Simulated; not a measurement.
Be started in the widest void in β-Si3N4, 169 atoms, charge +2 (first site at 0.500, 0.500, 0.500 in fractions of the cell)

All numbers come from an electronic-structure code (PAW, plane waves, no spin–orbit coupling) at the single k point (¼, ¼, ¼) without its symmetry partners. The atoms were relaxed with PBEsol in a fixed cell; other functionals are single points on those atoms unless said otherwise. The valence top and gap of the host come from its small cell on a dense mesh, with the band extrema sought between the mesh points, lined up by the mean potential, PBEsol gap 4.19 eV, HSE06 gap 5.76 eV. The charge correction uses an assumed dielectric constant of 8.

Cell: a = 15.249 Å, b = 15.249 Å, c = 8.731 Å, α = 90.00°, β = 90.00°, γ = 120.00°.

Nearest atoms after relaxation, from the placed atom (for vacancies from the middle of the vacant sites): N at 1.76 Å, N at 1.84 Å, N at 1.89 Å, Si at 2.24 Å, Si at 2.45 Å, N at 2.57 Å, Si at 2.87 Å, Si at 2.88 Å.

Chemical potentials μ are those of reference phases of the elements at zero temperature by the same functional (the usual solids, diamond for C, grey Sn, and the molecules H2, N2, O2, F2, Cl2, Br2 and S8).

```
functional  E(defect) − E(host) − Σ nμ + q·E_VBM (eV)  monopole (eV)  alignment (eV)  formation energy at E_F = VBM (eV)  moment (μB)             wall time, shared host
    PBEsol                                      -0.75           0.78            0.03                                0.06  0 (no spin)  20 s on NVIDIA GB200 (relaxation)
     HSE06                                      -2.16           0.78            0.05                               -1.33  0 (no spin)               66 s on NVIDIA GB200
```

HSE06 one-electron levels near the gap (the ten most localised at most), from the host's valence top, not corrected for the charge's images:

```
level (eV)  spin  filling  atoms sharing it  element of the atom with most weight
     -0.22  both     2.00              29.2                                     N
     -0.16  both     2.00              75.8                                spread
     -0.10  both     2.00              49.9                                     N
      4.18  both     0.00               3.5                                    Be
      5.54  both     0.00               9.0                                    Be
      5.97  both     0.00              58.7                                spread
      6.01  both     0.00              43.9                                    Si
```

All elements are taken at their own reference at once; growth conditions shift these energies, within the limits that competing phases set.

One k point and a cell of this size can leave errors of several tenths of an eV in such numbers.
